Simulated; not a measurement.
**ThS (rocksalt): a single-point run**

Wanted: a converged single-point run for ThS (rocksalt), and a check of what comes out. The structure is shown as the input types it.

Program: an electronic-structure code. Level of theory: DFT PBE, spin-orbit coupling, plane waves, PAW. These are calculated values, not measurements.

2 further runs of the same task are left out: 1 for a known fault of the program, 1 set aside as unsound or not needed.

### 1 The system as given

It takes space group Fm-3m (No. 225, cubic). Conventional cell: a = 10.797 Å, b = 10.797 Å, c = 10.797 Å, α = 90.00°, β = 90.00°, γ = 90.00°.

As a file:

```cif
data_structure
_symmetry_space_group_name_H-M 'Fm-3m'
_symmetry_Int_Tables_number 225
_cell_length_a 10.7971
_cell_length_b 10.7971
_cell_length_c 10.7971
_cell_angle_alpha 90.000
_cell_angle_beta 90.000
_cell_angle_gamma 90.000
_cell_volume 1258.70
loop_
_atom_site_label
_atom_site_type_symbol
_atom_site_symmetry_multiplicity
_atom_site_Wyckoff_symbol
_atom_site_fract_x
_atom_site_fract_y
_atom_site_fract_z
_atom_site_occupancy
Th1 Th 4 b 0.50000 0.00000 0.00000 1
S1 S 4 a 0.00000 0.00000 0.00000 1
```

### 2 Input and run

File input.yaml:

```yaml
crystal:
  lattice:
    - [0.0, 5.39855245, 5.39855245]
    - [5.39855245, 0.0, 5.39855245]
    - [5.39855245, 5.39855245, 0.0]
  atoms:
    - { symbol: Th, position: [0.5, 0.5, 0.5] }
    - { symbol: S, position: [0.0, 0.0, 0.0] }
basis:
  ecutwfc: 420
  ecutrho_ratio: 4
kpoints:
  mp_grid: { grid: [10, 10, 10] }
hamiltonian:
  xc: pbe
scf:
  occupations: { method: gaussian, width: 0.05 }
  max_iter: 100
output:
  forces: true
  stress: true
magnetization:
  noncollinear: true
  spin_orbit: true
```

Launch:

```bash
$ dft run input.yaml --threads 4 --pin off --max-ram 8192MiB --backend cpu --events-out ev --progress --plain --runs-dir out
```

What it wrote (excerpt; [...] marks lines left out):

```text
Warning: RAYON_NUM_THREADS=4 ignored (pool sized by the plan → 4); use --threads N
[...]
Pseudopotentials: kind: paw_fr
Pseudopotential: Th, paw_fr, valence charge 12, recommended cutoff 420 eV (normal), Th.paw#standard-fr
Pseudopotential: S, paw_fr, valence charge 6, recommended cutoff 420 eV (normal), S.paw#standard-fr
Functional definition: PBE
[...]
non-collinear run that drives no moment, with spin-orbit: no starting moment large enough to seed its density (crystal.atoms[].spin), no starting occupations that ask for one, no magnetisation constraint and no magnetic field, so the semilocal B_xc is pinned to zero
Crystal: 2 atoms, lattice volume = 314.675 Å³
Basis set: ecut = 420 eV, 6183 PW (Γ), exchange–correlation on 108×108×108 points (8 copies of the dense FFT grid, shifted against one another)
Bands: 26, of which v1, the nominal top of the filled ones, is band 18 counted from 1 (17 counted from 0)
Symmetry: 48 space group operations + 48 with time reversal
Magnetic group: BNS 225.117 (UNI 1619), of the structure as read, at distance tolerance 6.8e-5 Å
k-points: 47 of 1000
Projection manifold: j_resolved (fully-relativistic pseudo-atomic orbitals)
[...]
SCF iter   1: F=—  HF=-14206.307081 eV  |F-HF|=—  |Δ(HF+E_count)|=         —  Δρ=3.55e-2  dr2=2.15e1  dr2_m=0.00e0 (ungated)  ethr=3.10e-3  |M|=0.00e0 ∫|m|=0.00e0 μB  |m|>n=0.0e0 m-floor=0.0e0 τ_xc=0.0e0  β_m=0.30  ⟨swp⟩=3.3  Hψ=2681  notcnv=0
[...]
spin=Noncollinear: Resta preconditioning applied to the charge; magnetization (m_x, m_y, m_z) channels mix plain (no charge-response kernel on spin).
[...]
SCF iter  35: F=-14200.711653 eV  HF=-14200.711653 eV  |F-HF|=1.62e-8  |Δ(HF+E_count)|=   1.85e-8  Δρ=1.12e-6  dr2=1.73e-8  dr2_m=0.00e0 (ungated)  ethr=5.56e-10  |M|=0.00e0 ∫|m|=0.00e0 μB  |m|>n=0.0e0 m-floor=0.0e0 τ_xc=0.0e0  ⟨swp⟩=14.7  Hψ=5370  notcnv=0
[...]
SCF converged after 35 iterations
Magnetization: |M| = 0.0000 μB,  M = (+0.0000, +0.0000, +0.0000) μB
Absolute magnetization: 0.0000 μB (∫|m|)
  site 0: m = (+0.0000, +0.0000, +0.0000) μB, |m| = 0.0000 μB  (R = 2.23 Å)
  site 1: m = (+0.0000, +0.0000, +0.0000) μB, |m| = 0.0000 μB  (R = 2.23 Å)
Free energy (F): -14200.711653 eV
[...]
E sigma→0 (E₀):  -14200.689748 eV
Entropy (-TS):   -0.043809 eV (-21.905 meV/atom)
Fermi energy:    -1.388735 eV
[...]
--- Forces (eV/Å), atoms counted from 1 ---
  atom   1  Th     0.00000000    -0.00000000     0.00000000
  atom   2  S      0.00000000    -0.00000000    -0.00000000
[...]
--- Stress (GPa, compression-positive) ---
       -1.456321      -0.000000      -0.000000
        0.000000      -1.456321      -0.000000
       -0.000000      -0.000000      -1.456321
  P = ⅓ Tr σ = -1.4563 GPa (-14.563 kbar)
```

It took 40 s on 4 threads of Arm Neoverse V2, shared host; peak memory 1.6 GiB.

### 3 Checking the result

This run ends as converged. Convergence says nothing about whether the input makes sense.

Lengths in bohr were typed where ångström are read, so every distance is 1.89 times too long and the bonds are broken. The shortest distance in the input is 5.40 Å, between atoms 1 (Th) and 2 (S).

The cure: divide the lengths by 1.8897.

### 4 A check with that setting changed

Other changes include scf.max_iter, output requests.

File input.yaml:

```yaml
crystal:
  lattice:
    - [0.0, 2.8567909651, 2.8567909651]
    - [2.8567909651, 0.0, 2.8567909651]
    - [2.8567909651, 2.8567909651, 0.0]
  atoms:
    - { symbol: Th, position: [0.5, 0.5, 0.5] }
    - { symbol: S, position: [0.0, 0.0, 0.0] }
basis:
  ecutwfc: 420
  ecutrho_ratio: 4
kpoints:
  mp_grid: { grid: [10, 10, 10] }
hamiltonian:
  xc: pbe
scf:
  occupations: { method: gaussian, width: 0.05 }
output:
  forces: true
  stress: true
  eigenvalues: true
  populations: true
  hubbard: { sites: [{ species: Th, l: f }] }
magnetization:
  noncollinear: true
  spin_orbit: true
```

Launch:

```bash
$ dft run input.yaml --threads 4 --pin off --max-ram 8192MiB --backend cpu --events-out ev --progress --plain --runs-dir out
```

The main lines of its log:

```text
[...]
Basis set: ecut = 420 eV, 941 PW (Γ), exchange–correlation on 60×60×60 points (8 copies of the dense FFT grid, shifted against one another)
[...]
Magnetic group: BNS 225.117 (UNI 1619), of the structure as read, at distance tolerance 3.6e-5 Å
k-points: 47 of 1000
[...]
SCF iter   1: F=—  HF=-14212.747088 eV  |F-HF|=—  |Δ(HF+E_count)|=         —  Δρ=2.18e-2  dr2=2.16e-1  dr2_m=0.00e0 (ungated)  ethr=3.10e-3  |M|=0.00e0 ∫|m|=0.00e0 μB  |m|>n=0.0e0 m-floor=0.0e0 τ_xc=0.0e0  β_m=0.30  ⟨swp⟩=5.2  Hψ=3460  notcnv=0
preconditioner: auto → none  [insulator: Δε(μ)=0.093 eV  Ē_g=10.164 eV  σ=0.050 eV  W_gap=0.52  n_scr=14 (ndim 8)  ℏωp=20.3 eV  f_vac=0.000  D(μ)=1.55/eV (n_scr^D=14)  ε∞_Penn≈5.0]
SCF iter   2: F=—  HF=-14212.697915 eV  |F-HF|=—  |Δ(HF+E_count)|=   4.92e-2  Δρ=1.18e-2  dr2=3.13e-2  dr2_m=0.00e0 (ungated)  ethr=1.20e-3  |M|=0.00e0 ∫|m|=0.00e0 μB  |m|>n=0.0e0 m-floor=0.0e0 τ_xc=0.0e0  β_m=0.36  ⟨swp⟩=2.9  Hψ=1181  notcnv=0  defer=142
[...]
SCF iter   6: F=—  HF=-14212.698059 eV  |F-HF|=—  |Δ(HF+E_count)|=   9.95e-7  Δρ=3.52e-5  dr2=4.66e-7  dr2_m=0.00e0 (ungated)  ethr=7.53e-8  |M|=0.00e0 ∫|m|=0.00e0 μB  |m|>n=0.0e0 m-floor=0.0e0 τ_xc=0.0e0  β_m=0.96  ⟨swp⟩=2.0  Hψ=1042  notcnv=0  defer=142
SCF iter   7: F=-14212.698059 eV  HF=-14212.698059 eV  |F-HF|=8.01e-9  |Δ(HF+E_count)|=   2.41e-7  Δρ=1.03e-5  dr2=5.57e-8  dr2_m=0.00e0 (ungated)  ethr=5.56e-10  |M|=0.00e0 ∫|m|=0.00e0 μB  |m|>n=0.0e0 m-floor=0.0e0 τ_xc=0.0e0  ⟨swp⟩=11.2  Hψ=3254  notcnv=0
[...]
SCF converged after 7 iterations
Magnetization: |M| = 0.0000 μB,  M = (+0.0000, +0.0000, +0.0000) μB
[...]
Free energy (F): -14212.698059 eV
[...]
E sigma→0 (E₀):  -14212.697094 eV
[...]
Fermi energy:    14.970664 eV
[...]
  P = ⅓ Tr σ = -0.0940 GPa (-0.940 kbar)
[...]
```

It took 3 s on 4 threads of Arm Neoverse V2, shared host; peak memory 0.58 GiB.

| run | ending | energy change | pressure (GPa) | gap (eV) | force (eV/Å) | cycles | time |
| --- | --- | --- | --- | --- | --- | --- | --- |
| first try | converged | +5.99 eV/atom | -1.5 | 0.00 | 0.00 | 35 | 40 s |
| second try | converged | 0 | -0.1 | 0.00 | 0.00 | 7 | 3 s |

### 5 What came out

| quantity | value |
| --- | --- |
| first try | converged, 35 SCF cycles |
| fault in the input | bohr typed as ångström |
| second try | converged, 7 SCF cycles |
| energy (zero set by the potentials) | -14212.6981 eV |
| pressure | -0.09 GPa |
| gap on the mesh | none (metal on this mesh) |
| largest force | 0.000 eV/Å |

In words: Both runs converge, but the first lies +5.99 eV/atom from the second; on mending, the pressure goes from -1.5 to -0.1 GPa. Only the second answers the question as it was meant.
